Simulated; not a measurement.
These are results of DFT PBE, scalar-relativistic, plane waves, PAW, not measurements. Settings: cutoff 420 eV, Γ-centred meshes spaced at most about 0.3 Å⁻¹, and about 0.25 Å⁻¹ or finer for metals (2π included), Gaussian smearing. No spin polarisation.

Temperature and zero-point effects are left out.

Two forms of Te2As were relaxed alike.

A.

```yaml
crystal:
  lattice:
    - [5.78130, -2.08963, 0.00000]
    - [5.78130, 2.08963, 0.00000]
    - [-5.44168, 0.00000, 7.55778]
  atoms:
    - { symbol: Te, position: [0.57434, 0.57434, 0.42308] }
    - { symbol: Te, position: [0.42567, 0.42567, 0.57692] }
    - { symbol: Te, position: [0.31059, 0.31059, 0.87023] }
    - { symbol: Te, position: [0.68941, 0.68941, 0.12977] }
    - { symbol: As, position: [0.06994, 0.06994, 0.84639] }
    - { symbol: As, position: [0.93006, 0.93006, 0.15361] }
```

B.

```yaml
crystal:
  lattice:
    - [4.25637, 0.00000, 0.00000]
    - [-2.12819, 3.68613, 0.00000]
    - [0.00000, 0.00000, 5.43174]
  atoms:
    - { symbol: Te, position: [0.66667, 0.33333, 0.69805] }
    - { symbol: Te, position: [0.33333, 0.66667, 0.30195] }
    - { symbol: As, position: [0.00000, 0.00000, 0.00000] }
```

Question: Which form is favoured at zero pressure, and by what margin per atom?

Answer: A is lower, by 14 meV/atom. A has space group C2/m (No. 12), 30.4 Å³/atom and no gap on its mesh; B has the anti-cadmium iodide type, space group P-3m1 (No. 164), 28.4 Å³/atom and no gap. Counting all near atoms (for each partner element, those within 1.25 times its shortest distance or 1.15 times the sum of covalent radii, where it is the nearest in units of that sum or under 1.3; a slash parts the counts of unlike sites), A has Te 3/14, As 5 and B has Te 6, As 6. A holds Te–Te pairs (shortest 2.81 Å); in B the shortest Te–Te distance is 3.27 Å, near bonding range too. Even the lower one lies +0.05 eV/atom against the reference forms of the elements (uncorrected), so neither is stable at this level. Both come from invented guesses.

The k mesh leaves some 4 meV/atom of noise in the energy of each metallic cell. No dispersion correction is applied, so the spacing and binding between layers, chains or molecules are poorly described (C2/m), and this can change margins and order among such cells. Spin–orbit coupling, which can matter for Te, is left out. In P-3m1 an odd number of electrons in the primitive cell allows no gap without spin; a larger cell or a magnetic state could open one. Cells relaxed within their symmetry can be saddle points.
